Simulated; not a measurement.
# Structure search for SiSe₄

Method: DFT PBE, scalar-relativistic, plane waves, PAW. Settings: cutoff 420 eV, Γ-centred meshes spaced at most about 0.3 Å⁻¹, and about 0.25 Å⁻¹ or finer for metals (2π included), Gaussian smearing. No spin polarisation.

Formation energies are uncorrected and refer to the elements' standard structures at the same level.

Temperature and zero-point effects are left out. Larger cells and other orderings weren't all tried, so the list isn't exhaustive. For metals, differences of a few meV/atom aren't resolved. Weakly bound directions are ill-defined at this level, which has no dispersion term (I-43m, Cmmm, P4/mmm at 35.3 Å³/atom), and this can change margins and order among such cells. The reference form of Se is held partly by dispersion forces, which this level lacks.

Invented guesses were relaxed alike, and ends that match in structure were merged. ΔE counts from the first row. Coordination counts Se atoms around Si (those within 1.25 times the shortest such distance or 1.15 times the sum of covalent radii, 1.27 where that leaves under three; the shortest distance is added where it exceeds 1.18 times the sum of covalent radii). The ends were matched against large subsets of the Crystallography Open Database and the Materials Project, so a missing match doesn't prove that a structure is unreported.

```
#        reached from  type and space group  atoms  Å³/atom      coordination  ΔE (meV/atom)  gap on mesh (eV)  in databases
1   GeF4 type (I-43m)       I-43m (No. 217)      5     25.3              Si 4              0              0.00      no match
2   OsCl4 type (Cmmm)         Cmmm (No. 65)      5     21.8              Si 6              1              0.00      no match
3   YbAu4 type (I4/m)         I4/m (No. 87)      5     26.7              Si 4             58              0.00      no match
4         random cell      P4/mmm (No. 123)      5     35.3              Si 2            127              0.00      no match
5  MnGa4 type (Im-3m)       Im-3m (No. 229)      5     23.0              Si 8            207              0.00      no match
6   Co4N type (Pm-3m)       Pm-3m (No. 221)      5     22.4              Si 6            313              0.00      no match
7         random cell      P4/mmm (No. 123)      5     24.4  Si 16 from 3.9 Å            396              0.00      no match
```

The first two are tied within the noise. The first: Space group I-43m (No. 217), cubic, a = 6.323 Å. Si has 4 Se at 2.32 Å; Se has 1 Si at 2.32 Å. Its energy over the elements is +0.22 eV/atom. A positive value: parting into the elements would lower its energy. An observed structure of this formula, if there is one, may be missing.

```cif
data_structure
_symmetry_space_group_name_H-M 'P 1'
_symmetry_Int_Tables_number 1
_cell_length_a 5.4758
_cell_length_b 5.4758
_cell_length_c 5.4758
_cell_angle_alpha 109.471
_cell_angle_beta 109.471
_cell_angle_gamma 109.471
_cell_volume 126.39
loop_
_atom_site_label
_atom_site_type_symbol
_atom_site_fract_x
_atom_site_fract_y
_atom_site_fract_z
_atom_site_occupancy
Si1 Si 0.00000 0.00000 0.00000 1
Se1 Se 0.42312 0.42312 0.42312 1
Se2 Se 0.57688 0.00000 0.00000 1
Se3 Se 0.00000 0.00000 0.57688 1
Se4 Se 0.00000 0.57688 0.00000 1
```

The second: Space group Cmmm (No. 65), orthorhombic, a = 7.481 Å, b = 8.632 Å, c = 3.383 Å. Si has 6 Se at 2.40–2.44 Å; around Se on a site of symmetry 2mm lie 2 Si at 2.44 Å; around Se on a site of symmetry m2m lies 1 Si at 2.40 Å. Counting Se atoms around Si, the first has Si 4 and the second has Si 6. Cells relaxed within their symmetry can be saddle points.

```cif
data_structure
_symmetry_space_group_name_H-M 'Cmmm'
_symmetry_Int_Tables_number 65
_cell_length_a 7.4807
_cell_length_b 8.6318
_cell_length_c 3.3828
_cell_angle_alpha 90.000
_cell_angle_beta 90.000
_cell_angle_gamma 90.000
_cell_volume 218.43
loop_
_atom_site_label
_atom_site_type_symbol
_atom_site_symmetry_multiplicity
_atom_site_Wyckoff_symbol
_atom_site_fract_x
_atom_site_fract_y
_atom_site_fract_z
_atom_site_occupancy
Si1 Si 2 a 0.00000 0.00000 0.00000 1
Se1 Se 4 h 0.76461 0.00000 0.50000 1
Se2 Se 4 i 0.50000 0.77808 0.00000 1
```
